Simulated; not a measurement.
All numbers below come from DFT PBE, scalar-relativistic, plane waves, PAW. Settings: cutoff 420 eV, Γ-centred meshes spaced at most about 0.3 Å⁻¹, and about 0.25 Å⁻¹ or finer for metals (2π included), Gaussian smearing. No spin polarisation.

All energies are static (0 K, no zero-point motion).

Compare these two cells of Hf3Br2, each relaxed at this level.

A.

```
CELL_PARAMETERS angstrom
6.37203 0.00000 0.00000
0.00000 6.37203 0.00000
0.00000 0.00000 6.37203
ATOMIC_POSITIONS crystal
Hf 0.00000 0.50000 0.50000
Hf 0.00000 0.50000 0.00000
Hf 0.50000 0.00000 0.50000
Hf 0.00000 0.00000 0.50000
Hf 0.50000 0.00000 0.00000
Hf 0.50000 0.50000 0.00000
Br 0.25000 0.25000 0.25000
Br 0.25000 0.75000 0.75000
Br 0.75000 0.75000 0.25000
Br 0.75000 0.25000 0.75000
```

B.

```
CELL_PARAMETERS angstrom
-1.65244 1.65244 12.23658
1.65244 -1.65244 12.23658
1.65244 1.65244 -12.23658
ATOMIC_POSITIONS crystal
Hf 0.00000 0.00000 0.00000
Hf 0.41281 0.41281 0.00000
Hf 0.58719 0.58719 0.00000
Br 0.15949 0.15949 0.00000
Br 0.84051 0.84051 0.00000
```

Task: Which form is favoured at zero pressure, and by what margin per atom?

Result: B is lower, by 1.18 eV/atom. A has space group Pn-3m (No. 224), 25.9 Å³/atom and no gap on its mesh; B has space group I4/mmm (No. 139), 26.7 Å³/atom and no gap. Counting Br atoms around Hf (those within 1.25 times the shortest such distance or 1.15 times the sum of covalent radii, 1.27 where that leaves under three; the shortest distance is added where it exceeds 1.18 times the sum of covalent radii; a slash parts the counts of unlike sites), A has Hf 4 and B has Hf 2 from 3.9 Å/4. Both come from invented guesses.

Weakly bound directions are ill-defined at this level, which has no dispersion term (I4/mmm), and this can change margins and order among such cells. Spin–orbit coupling, which can matter for Hf, is left out. Cells relaxed within their symmetry can be saddle points.
